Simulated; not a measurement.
**Zone-centre phonons of RbCl at -1.0 GPa: input and output**

The calculation used an electronic-structure code, DFT LDA, scalar-relativistic, plane waves, PAW.

Launched with:
```bash
dft run input.yaml --threads 1 --pin off --max-ram 2560MiB --backend cpu --events-out ev --progress --plain --runs-dir out
```

Input (bare energies are in eV):
```yaml
crystal:
  lattice:
    - [0.0, 3.6757, 3.6757]
    - [3.6757, 0.0, 3.6757]
    - [3.6757, 3.6757, 0.0]
  atoms:
    - { symbol: Rb, position: [0.0, 0.0, 0.0] }
    - { symbol: Cl, position: [0.25, 0.25, 0.25] }
basis:
  ecutwfc: 420
kpoints:
  mp_grid: { grid: [6, 6, 6] }
hamiltonian:
  xc: lda
scf:
  occupations: { method: fixed }
output:
  eigenvalues: true
phonons:
  method: dfpt
  dielectric: true
  rigid_motions: translations
  raman: true
  eigenvectors: true
```

Results section of the output:
```
--- Phonons (Γ-DFPT): 2 representative perturbations + reference, on 46 of 216 k-points (Σ response iterations 6) ---
  k mesh reduced under 4 symmetry operations, with k and −k counted as one. Each operation leaves every solved perturbation unchanged. A smaller set is not considered because the run solves the response ...
  ASR residual: 3.540e-4 → 0.000e0 eV/Å²; symmetrization residual: 5.857e-8 eV/Å²
  ASR residual per site (eV/Å²): 3.54e-4 9.06e-5
  Γ frequencies (cm⁻¹): 0.00 0.00 0.00 114.72 114.72 114.72
  ε∞ (high-frequency dielectric tensor):
        1.955746     0.000000     0.000000
       -0.000000     1.955746    -0.000000
        0.000000    -0.000000     1.955746
  ε⁰ (static dielectric tensor: ions relaxed, cell fixed):
        3.671921    -0.000000     0.000000
       -0.000000     3.671921     0.000000
        0.000000     0.000000     3.671921
  ε⁰ − ε∞ (ionic part):
        1.716175    -0.000000    -0.000000
       -0.000000     1.716175     0.000000
       -0.000000     0.000000     1.716175
  softest optical mode at Γ: 114.72 cm⁻¹; the repairs (sum rule, projections) moved no ω² at Γ by more than (1.06 cm⁻¹)²
  Born effective charges Z* (e; rows j = field, columns β = displacement):
    site 0:
         1.06883   -0.00000   -0.00000
        -0.00000    1.06883   -0.00000
         0.00000   -0.00000    1.06883
    site 1:
        -1.06883    0.00000    0.00000
         0.00000   -1.06883    0.00000
         0.00000    0.00000   -1.06883
  Z* charge neutrality: 1.517e-5 e pre-enforcement
  k-mesh period / interband length: 31.2 Å / 1.06 Å = 29.43 at k = (0.0000, 0.0000, 0.0000), direct gap 4.360 eV — 14 or more, which is no proof of convergence
  Raman tensors (in the event stream and the table raman_tensors.tsv): an entry may err by 6.4e-4 Å², one of the second-order susceptibility by 1.6e-3 pm/V (basis, points and sum rule); their sum over the sites missed zero by 2.675e-5 Å² ...
  optical modes at Γ without the LO–TO term, one row a degenerate level:
      ω (cm⁻¹) modes IR ((D/Å)²/amu) static Raman (Å⁴/amu) depolarisation
        114.72      3             3.1555                 3.7466           0.750
  optical modes at Γ + LO–TO along q̂ = [1.0000, 0.0000, 0.0000]:
      ω (cm⁻¹) modes IR ((D/Å)²/amu) static Raman (Å⁴/amu) depolarisation
        114.72      2             2.1037                 2.4978           0.750
        157.20      1             1.0518                 0.4764           0.750
  optical modes at Γ + LO–TO along q̂ = [0.0000, 1.0000, 0.0000]:
      ω (cm⁻¹) modes IR ((D/Å)²/amu) static Raman (Å⁴/amu) depolarisation
        114.72      2             2.1037                 2.4978           0.750
        157.20      1             1.0518                 0.4764           0.750
  optical modes at Γ + LO–TO along q̂ = [0.0000, 0.0000, 1.0000]:
      ω (cm⁻¹) modes IR ((D/Å)²/amu) static Raman (Å⁴/amu) depolarisation
        114.72      2             2.1037                 2.4978           0.750
        157.20      1             1.0518                 0.4764           0.750
```

The run took 4 min on 1 thread of Intel(R) Xeon(R) Processor @ 2.50GHz (Skylake/Cascade Lake), with other jobs on the host, peak memory 0.6 GiB.

The cell is the ideal cubic zincblende prototype; this isn't the usual structure of the compound.